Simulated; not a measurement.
The cell is Al4Sb3P as one 8-atom ordering (Pm) on the wurtzite lattice; cell and atoms were relaxed with r2SCAN. The symmetry is Pm (No. 6, monoclinic); conventional cell a = 6.963 Å, b = 4.229 Å, c = 7.328 Å, β = 90.0°, 26.97 Å³ an atom. P is surrounded by 4 Al at 2.41–2.48 Å; Sb is surrounded by 4 Al at 2.65–2.71 Å; Sb is surrounded by 4 Al at 2.63–2.69 Å; Sb is surrounded by 4 Al at 2.62–2.66 Å; Al is surrounded by 1 P at 2.41 Å and 3 Sb at 2.64 Å; Al is surrounded by 4 Sb at 2.62–2.65 Å; Al is surrounded by 2 P at 2.48 Å and 2 Sb at 2.69–2.71 Å; Al is surrounded by 1 P at 2.41 Å and 3 Sb at 2.66 Å.

```cif
data_structure
_symmetry_space_group_name_H-M 'Pm'
_symmetry_Int_Tables_number 6
_cell_length_a 6.9632
_cell_length_b 4.2287
_cell_length_c 7.3285
_cell_angle_alpha 90.000
_cell_angle_beta 90.034
_cell_angle_gamma 90.000
_cell_volume 215.79
loop_
_atom_site_label
_atom_site_type_symbol
_atom_site_symmetry_multiplicity
_atom_site_Wyckoff_symbol
_atom_site_fract_x
_atom_site_fract_y
_atom_site_fract_z
_atom_site_occupancy
P1 P 1 a 0.99643 0.00000 0.33089 1
Sb1 Sb 1 b 0.00218 0.50000 0.83528 1
Sb2 Sb 1 b 0.49891 0.50000 0.17611 1
Sb3 Sb 1 a 0.50487 0.00000 0.65831 1
Al1 Al 1 a 0.34222 0.00000 0.33347 1
Al2 Al 1 b 0.38330 0.50000 0.83474 1
Al3 Al 1 b 0.88526 0.50000 0.18786 1
Al4 Al 1 a 0.88684 0.00000 0.64335 1
```

The questions ask for values computed with a PAW code on this geometry. Non-magnetic throughout. Whether this structure exists isn't addressed.

Given (4×6×4 mesh): The r2SCAN gap is direct at Γ: 0.80 eV.

Q: How does the gap change from r2SCAN to PBE+SOC (4×6×4)?

A: With PBE+SOC the gap is 0.32 eV and direct, at Γ. Spin-orbit coupling itself accounts for -0.124 eV. The gap differs by -0.48 eV from r2SCAN's.

Q: Estimate the gap with HSE06 on 2×4×2.

A: With HSE06 the gap is 1.05 eV and direct, at Γ. The gap differs by +0.25 eV from r2SCAN's.

Q: Order these levels by the gap that they give, smallest first.
A. PBE0
B. PBE
C. r2SCAN
D. HSE06

A: B (0.45 eV), C (0.80 eV), D (1.05 eV), A (1.71 eV).

Only the levels marked +SOC include spin-orbit coupling.

The meshes of the hybrids are coarse, so their gaps aren't converged to the digits shown.

Time and hardware: 7 timed runs behind this (inputs of 8 atoms) took 15 to 91 s of wall time each (median 72 s), on 4 threads of AMD EPYC 9R45 (Zen 5) or Arm Neoverse V2. For example: PBE band structure, 15 s; r2SCAN single point, 19 s; PBE relaxation, 27 s; r2SCAN relaxation, 72 s; HSE06 single point, 86 s; PBE0 single point, 91 s. Launch command: `dft run input.yaml --threads 4 --pin off --max-ram 6451MiB --backend cpu --events-out ev --progress --plain --runs-dir out`. Each time covers all that its run computed. The hosts were shared with other jobs. The program was a development build.
